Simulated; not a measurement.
SiS2 and its competing phases

Method: DFT PBE+D3(BJ), scalar-relativistic, plane waves, PAW. All cells share a 420 eV cutoff and Γ-centred k meshes spaced at most about 0.3 Å⁻¹ (about 0.25 or finer for metals, 2π included). No spin polarisation.

Energies over the elements count from the elements' standard structures at the same level, with no fitted energy shifts.

These are static total energies at zero pressure.

The competitors are the elements and 1 reference phase of this chemical system (from databases or known types: SiS2), relaxed at the same level; other known phases may be missing.

The candidate was reached from: sheets of the GaS2 type as a bilayer. This is a two-dimensional sheet: the third axis spans vacuum and isn't periodic.

```
CELL_PARAMETERS angstrom
3.47509 0.00000 0.00000
-1.73754 3.00951 0.00000
0.00000 0.00000 42.96743
ATOMIC_POSITIONS crystal
Si 0.00000 0.00000 0.19511
Si 0.00000 0.00000 0.36345
S 0.66667 0.33333 0.16756
S 0.00000 0.00000 0.23998
S 0.33333 0.66667 0.39100
S 0.00000 0.00000 0.31858
```

Question: Where does it stand against these competitors?

Answer: Not the lowest form: another structure of the same formula lies lower. Its formation energy is -0.142 eV/atom. The lowest competing phase at this composition is this:

```
phase      space group             source  share of atoms  ΔE_f (eV/atom)
 SiS2  P2_1/c (No. 14)  Materials Project          1.0000          -0.673
```

The candidate lies 0.53 eV/atom above this phase. The rivals are bulk phases, so the margin includes the cost of making a free sheet.
